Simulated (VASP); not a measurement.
Si3S: single point with r2SCAN

Si3S:

```xyz
4
Lattice="0.0000 3.3483 3.3483 3.3483 0.0000 3.3483 3.3483 3.3483 0.0000" Properties=species:S:1:pos:R:3 pbc="T T T"
Si    3.3483    3.3483    3.3483
Si    1.6741    1.6741    1.6741
Si    5.0224    5.0224    5.0224
S     0.0000    0.0000    0.0000
```

The cell was built by a generator and needn't be a form met in nature.

```json
{
 "Program": "VASP 6.6.1",
 "Task": "single point",
 "Functional": "r2SCAN",
 "Potentials or basis": "VASP PAW PBE potentials, release 64 (Si, S)",
 "Cutoff": "520 eV",
 "k mesh": "6 × 6 × 6",
 "Occupations": "gaussian, width 0.1 eV",
 "Spin": "no spin polarisation",
 "Dipole correction": "no",
 "Further INCAR settings": "ALGO = Normal; EDIFF = 1e-06; NBANDS = 17"
}
```

| Property | Result |
| --- | --- |
| Pressure | -11.6 GPa |
| Band gap on the k mesh | none (metal or under the smearing width) |

Levels at points of the mesh, in eV from the Fermi level:
| k point | band 6 | band 7 | band 8 | band 9 | band 10 | band 11 | band 12 | band 13 |
| --- | --- | --- | --- | --- | --- | --- | --- | --- |
| (0.00, 0.00, 0.00) | -3.60 | -1.79 | -1.79 | -1.79 | -1.75 | -0.75 | -0.75 | -0.75 |
| (0.50, 0.00, 0.00) | -4.20 | -2.69 | -2.69 | -0.61 | 0.89 | 2.10 | 2.10 | 3.81 |
| (0.50, 0.50, 0.00) | -5.77 | 0.06 | 0.42 | 0.42 | 1.81 | 2.77 | 2.77 | 4.08 |

Wall time 2.4 min on 1 thread of AMD EPYC 7R43 64-Core Processor (Zen 3), on a shared host, peak memory 0.17 GiB.

Caveat: the PAW data sets were made with another functional, which shifts forces and pressure a little.
